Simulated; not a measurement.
# GaAs: the change of phonon entropy and phonon heat capacity with temperature

Results calculated with an electronic-structure code, not measured. Harmonic vibrational free energy, entropy and heat capacity at constant volume, per atom, from the force constants of a q mesh, imaginary modes left out; plane waves with PAW datasets, Gamma-centred k mesh.

Structure of every row (space group P4_2/mnm, No. 136):
```
cell vectors (Å)
   7.0255     0.0000     0.0000
   0.0000     7.0255     0.0000
   0.0000     0.0000     4.0607
atoms (fractions of the cell vectors)
Ga  0.67604  0.67604  0.00000
Ga  0.82396  0.17604  0.50000
Ga  0.32396  0.32396  0.00000
Ga  0.17604  0.82396  0.50000
As  0.81823  0.81823  0.50000
As  0.68177  0.31823  0.00000
As  0.18177  0.18177  0.50000
As  0.31823  0.68177  0.00000
```

Settings of every row: functional PBE; dispersion none; spin none; wave cutoff 420 eV; k mesh 6x6x10; occupations gaussian; smearing width 0.01 eV; pressure 0 GPa; phonon method linear response; q mesh 1x1x2.

Limits: a crossing between the sampled k points may be missed; coarse q mesh; phonon interpolation lacks dipole term; the cell comes from a prototype or a list of computed structures and needn't be the stable phase.

| row | temperature (K) | phonon entropy (kB/atom) | phonon heat capacity (kB/atom) | phonon free energy (meV/atom) |
| --- | --- | --- | --- | --- |
| 1 | 200 | 3.087 | 2.623 | 5.5 |
| 2 | 300 | 4.195 | 2.821 | -26.1 |
| 3 | 400 | 5.019 | 2.897 | -66 |
| 4 | 500 | 5.669 | 2.933 | -112.1 |
| 5 | 600 | 6.206 | 2.953 | -163.4 |
| 6 | 700 | 6.662 | 2.965 | -218.9 |
| 7 | 800 | 7.059 | 2.973 | -278 |
| 8 | 900 | ? | ? | ? |
| 9 | 1000 | 7.724 | 2.983 | -405.6 |

Question: what phonon entropy and phonon heat capacity should row 8 give?

Worked fit of phonon entropy. Entropy rises as the heat capacity times the change of ln T, so take t = ln(T / 300 K). The shown rows have t = -0.4055, 0, 0.2877, 0.5108, 0.6931, 0.8473, 0.9808, 1.204. Least squares give phonon entropy = 4.2055 + 2.81173 × t + 0.09659 × t² kB/atom; a straight line predicts inner rows, each left out in turn, worse (root mean square 0.022 against 0.0075 kB/atom). The rows lie off it by 0.006, -0.010, -0.003, 0.002, 0.005, 0.005, 0.003, -0.007 (root mean square 0.0057 kB/atom), a smooth pattern that one more power would take up: the form is only approximate. The slope at t = 0, 2.81 kB/atom, estimates the heat capacity at 300 K. The withheld row has t = 1.0986, so the fit gives 4.2055 + 2.81173 × (1.0986) + 0.09659 × (1.0986)² = 7.411 kB/atom.

The calculation gave 7.409 kB/atom. The fit lies 0.002 kB/atom (0.043 % of the column's range) above it; its largest miss of a shown row is 0.010 kB/atom.

Worked fit of phonon heat capacity. At high temperature a harmonic heat capacity falls short of its limit by a term in 1/T², so take t = (100 K / T)². The shown rows have t = 0.25, 0.11111, 0.0625, 0.04, 0.02778, 0.02041, 0.01562, 0.01. Least squares give phonon heat capacity = 2.9993 − 1.6849 × t + 0.718 × t² kB/atom; a straight line predicts inner rows, each left out in turn, worse (root mean square 0.0039 against 0.0002 kB/atom). All shown rows lie on it to the printed digit. The constant, 2.9993 kB/atom, is to be held against the harmonic limit of 3 k_B an atom. The withheld row has t = 0.01235, so the fit gives 2.9993 − 1.6849 × (0.01235) + 0.718 × (0.01235)² = 2.979 kB/atom.

The calculation gave 2.979 kB/atom. The fit meets it to the printed digit.

The other values of row 8: phonon free energy -340.4 meV/atom.

Cost: the PBE phonon run behind this took 6 min of wall time on 4 threads of Arm Neoverse V2, with a peak memory of 4 GiB. Launch command: `dft run input.yaml --threads 4 --pin off --max-ram 8192MiB --backend cpu --events-out ev --progress --plain --runs-dir out`. The host was shared, and the program was a development build.
